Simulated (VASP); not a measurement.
The system is Ga3Sb.

```
Ga Sb
1.0
    -2.13552    1.96108    5.71151
     1.86591   -1.96688    5.61890
     4.23286    3.89558  -11.42710
Ga Sb
6 2
Direct
  0.22410 0.25645 0.99237
  0.23641 0.24449 0.49498
  0.75342 0.74257 0.99529
  0.75788 0.75599 0.50261
  0.00298 0.00658 0.99663
  0.99448 0.99733 0.49895
  0.50570 0.52262 0.00803
  0.51312 0.50199 0.50685
```

The cell was built by a generator and needn't be a form met in nature.

```yaml
Program: VASP 6.6.1
Task: relaxation of cell and atoms
Functional: PBE
Potentials_or_basis: VASP PAW PBE potentials, release 64 (Ga_d, Sb)
Cutoff: 520 eV
k_mesh: 6 × 6 × 6
Occupations: gaussian, width 0.15 eV
Spin: no spin polarisation
```

At the start: pressure 2.3 GPa; volume 22.03 Å³/atom.

How do energy, volume and symmetry change on relaxing?

Over 32 steps the energy falls by 17.6 meV/atom and the volume is 23.04 Å³/atom (+4.6 %); space group P1 (No. 1, to 0.05 Å).

The path:
| step | energy change (eV) | largest force (eV/Å) | pressure (GPa) | volume (Å³) |
| --- | --- | --- | --- | --- |
| 1 | 0.0000 | 0.4331 | 2.34 | 176.27 |
| 2 | -0.0899 | 0.3204 | -0.24 | 184.61 |
| 3 | -0.0903 | 0.3036 | -0.79 | 185.67 |
| 4 | -0.0903 | 0.3353 | -0.23 | 185.03 |
| 5 | -0.0904 | 0.3096 | -0.46 | 185.35 |
| 6 | -0.1095 | 0.2259 | -0.18 | 184.67 |
| 7 | -0.1205 | 0.1585 | -0.01 | 184.05 |
| 8 | -0.1232 | 0.2109 | 0.36 | 182.81 |
| 9 | -0.1252 | 0.1238 | 0.08 | 183.38 |
| 10 | -0.1252 | 0.1488 | 0.09 | 183.25 |
| 11 | -0.1320 | 0.0822 | 0.11 | 183.46 |
| 12 | -0.1337 | 0.0802 | 0.16 | 183.55 |
| 13 | -0.1344 | 0.1117 | 0.09 | 183.75 |
| 14 | -0.1345 | 0.0956 | 0.07 | 183.66 |
| 15 | -0.1346 | 0.1026 | 0.00 | 183.69 |
| 16 | -0.1382 | 0.0669 | 0.10 | 183.83 |
| 17 | -0.1385 | 0.0638 | 0.07 | 183.85 |
| 18 | -0.1386 | 0.0612 | -0.04 | 183.89 |
| 19 | -0.1385 | 0.0631 | 0.27 | 183.87 |
| 20 | -0.1386 | 0.0625 | 0.19 | 183.88 |
| 21 | -0.1398 | 0.0381 | -0.17 | 185.32 |
| 22 | -0.1399 | 0.0463 | -0.03 | 184.99 |
| 23 | -0.1399 | 0.0395 | -0.18 | 185.12 |
| 24 | -0.1399 | 0.0512 | -0.04 | 185.05 |
| 25 | -0.1399 | 0.0390 | -0.29 | 185.09 |
| 26 | -0.1386 | 0.0193 | 0.31 | 183.06 |
| 27 | -0.1402 | 0.0520 | -0.10 | 184.50 |
| 28 | -0.1401 | 0.0171 | 0.23 | 184.03 |
| 29 | -0.1402 | 0.0487 | 0.06 | 184.31 |
| 30 | -0.1402 | 0.0417 | 0.00 | 184.33 |
| 31 | -0.1405 | 0.0089 | 0.19 | 184.30 |
| 32 | -0.1405 | 0.0167 | 0.10 | 184.30 |

Final structure:
```
CELL_PARAMETERS angstrom
-2.01594 1.99392 5.74766
1.99140 -2.00960 5.74345
4.03005 4.01869 -11.50541
ATOMIC_POSITIONS crystal
Ga 0.24863 0.25822 0.99761
Ga 0.24418 0.24699 0.49420
Ga 0.73973 0.75338 0.99486
Ga 0.74292 0.74724 0.49771
Ga 0.00391 0.01101 0.00237
Ga 0.00259 0.00007 0.50352
Sb 0.50320 0.50941 0.00322
Sb 0.50293 0.50168 0.50223
```

Time and hardware: the PBE cell relaxation behind this (8 atoms in its input) took 54 min of wall time on 4 MPI ranks of Intel Xeon 6975P-C (Granite Rapids). The command was `mpirun -np 4 vasp_std > vasp.out`. The host was shared, so the time is rough.
